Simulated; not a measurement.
A plane-wave DFT run (scalar-relativistic PAW potentials unless the input names others): input and command.

```yaml
crystal:
  lattice:
    - [0.0, 3.4738490188, 3.4738490188]
    - [3.4738490188, 0.0, 3.4738490188]
    - [3.4738490188, 3.4738490188, 0.0]
  atoms:
    - { symbol: Ta, position: [0.5, 0.5, 0.5] }
    - { symbol: Ta, position: [0.75, 0.75, 0.75] }
    - { symbol: Si, position: [0.125, 0.125, 0.125] }
    - { symbol: Si, position: [0.625, 0.125, 0.125] }
    - { symbol: Si, position: [0.125, 0.125, 0.625] }
    - { symbol: Si, position: [0.125, 0.625, 0.125] }
basis:
  ecutwfc: 420
kpoints:
  mp_grid: { grid: [10, 10, 10] }
hamiltonian:
  xc: pbe
scf:
  max_iter: 75
output:
  forces: true
  eigenvalues: true
  stress: true
```

```bash
dft run input.yaml --threads 1 --pin off --max-ram 2560MiB --backend cpu --events-out ev --progress --plain --runs-dir out
```

Question: Will this input run?

Answer: The program refuses it, because of no occupation method (scf.occupations: {"method": "gaussian", "width": 0.1} → not typed). With the sound run's settings it is accepted.

Abridged log:
```
Error: YAML parse error: `scf.occupations.method` is required: fixed only where the cell keeps a band gap throughout the run, explicit beside scf.occupations.values (under evaluate: without them), else a smearing such as fermi_dirac (scf.occupations.width is optional; its entry in the input reference gives the default)
```